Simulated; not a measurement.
Level of theory: DFT PBE, scalar-relativistic, plane waves, PAW. All cells share a 420 eV cutoff and Γ-centred k meshes spaced at most about 0.3 Å⁻¹ (about 0.25 or finer for metals, 2π included). Collinear spin in cells that started with moments and kept them past the coarse steps, no spin elsewhere.

All energies are static (0 K, no zero-point motion). All come from trial cells, and lower structures may exist.

Problem. These unrelaxed guesses for BeSO are each relaxed within their symmetry. Order them by the energy at which they end, lowest first.
A.

```
Be S O
1.0
     3.31002    0.00000    0.00000
     0.00000    3.33278    0.00000
     0.00000    0.00000    3.35831
Be S O
1 1 1
Cartesian
  1.6550 1.6664 0.0000
  0.0000 0.0000 0.0000
  1.6550 1.6664 1.6792
```

B.

```
Be S O
1.0
     2.94239    0.00000    0.00000
     0.00000    3.45021    0.00000
     0.00000    0.00000    7.32039
Be S O
2 2 2
Direct
  0.00000 0.50000 0.08000
  0.50000 0.00000 0.92000
  0.50000 0.50000 0.33000
  0.00000 0.00000 0.67000
  0.50000 0.50000 0.95000
  0.00000 0.00000 0.05000
```

C.

```
Be S O
1.0
     2.94709    0.00000    0.00000
    -1.47355    2.55226    0.00000
     0.00000    0.00000    4.48255
Be S O
1 1 1
Direct
  0.00000 0.00000 0.98183
  0.33333 0.66667 0.77409
  0.66667 0.33333 0.24408
```

Solution. B (ends in P4/nmm, 0 meV/atom), C (ends in P-6m2, 31 meV/atom), A (ends in Pmmm, 0.74 eV/atom).

No dispersion correction is applied, so the spacing and binding between layers, chains or molecules are poorly described (P4/nmm, P-6m2, Pmmm), and this can change margins and order among such cells. Another magnetic order may lie lower. Cells relaxed within their symmetry can be saddle points. Some types were kept out of the candidates beforehand, so the set may lack a known form.

Timing: 3 of the runs behind this (PBE cell relaxation; inputs of 3 to 6 atoms) took 25 s to 2.3 min of wall time each, on one thread of Arm Neoverse V2. Launch command: `dft run input.yaml --threads 1 --pin off --max-ram 2560MiB --backend cpu --events-out ev --progress --plain --runs-dir out`. The hosts were shared, so the times are rough. The program was a development build.
